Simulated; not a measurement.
Method: DFT PBE, scalar-relativistic, plane waves, PAW. Settings: cutoff 420 eV, Γ-centred meshes spaced at most about 0.3 Å⁻¹ (2π included), Gaussian smearing. No spin polarisation in the final relaxations.

Temperature and zero-point effects are left out.

Compare these two cells of Be₂ZnO₃, each relaxed at this level.

A.

```xyz
12
Lattice="2.8732 0.0000 0.0000 -1.4366 2.4883 0.0000 0.0000 0.0000 14.4873" Properties=species:S:1:pos:R:3 pbc="T T T"
Be    0.0000    1.6589    2.5708
Be    0.0000    1.6589   11.9735
Be    1.4366    0.8294    4.7299
Be    1.4366    0.8294    9.8144
Zn    0.0000    1.6589    7.3046
Zn    1.4366    0.8294    0.0610
O     0.0000    1.6589    4.1882
O     0.0000    1.6589    9.2776
O     0.0000    1.6589   13.5800
O     1.4366    0.8294    2.0339
O     1.4366    0.8294    6.3364
O     1.4366    0.8294   11.4318
```

B.

```xyz
6
Lattice="-1.4057 1.4057 5.9619 1.4057 -1.4057 5.9619 1.4057 1.4057 -5.9619" Properties=species:S:1:pos:R:3 pbc="T T T"
Be    0.0000    0.0000    8.1341
Be    0.0000    0.0000    3.7898
Zn    0.0000    0.0000    0.0000
O     0.0000    0.0000    2.1479
O     0.0000    0.0000    9.7760
O     0.0000    0.0000    5.9619
```

Question: Which would you expect to be lower, and how large is the difference?

Answer: A is lower, by 0.43 eV/atom. A has Be and Zn ordered on wurtzite sites, space group P6_3mc (No. 186), 8.6 Å³/atom and a gap of 2.46 eV on its mesh; B has Be and Zn ordered on rock salt sites, space group I4/mmm (No. 139), 7.9 Å³/atom and a gap of 2.45 eV. Counting O atoms around Be and Zn (those within 1.25 times the shortest such distance or 1.15 times the sum of covalent radii; a plus sign parts nearer from farther groups), A has Be 4, Zn 4 and B has Be 1+4, Zn 6. The lower one is the more open, so pressure narrows the difference. In A, Be on its first site is surrounded by 1 O at 1.62 Å and 3 O at 1.74 Å; Zn has 4 O at 1.92–1.97 Å; O on its first site has 1 Be at 1.62 Å and 3 Be at 1.75 Å; 3 more sites not described. In B, around Be lie 1 O at 1.64 Å, 4 O at 1.99 Å and 1 O at 2.17 Å; around Zn lie 4 O at 1.99 Å and 2 O at 2.15 Å; O on a site of symmetry 4mm is surrounded by 1 Be at 1.64 Å, 4 Be at 1.99 Å and 1 Zn at 2.15 Å; 1 more site not described. Both come from invented guesses. A third cell relaxed alike, in I-4m2, lies 54 meV/atom below the lower of the two.

Kohn–Sham gaps at this level usually fall short of measured ones. Cells relaxed within their symmetry can be saddle points.

Cost: 3 of the runs behind this (PBE cell relaxation; inputs of 6 to 12 atoms) took 27 to 80 s of wall time each, on one thread of Arm Neoverse V2. Launch command: `dft run input.yaml --threads 1 --pin off --max-ram 2560MiB --backend cpu --events-out ev --progress --plain --runs-dir out`. The hosts were shared, and the program was a development build.
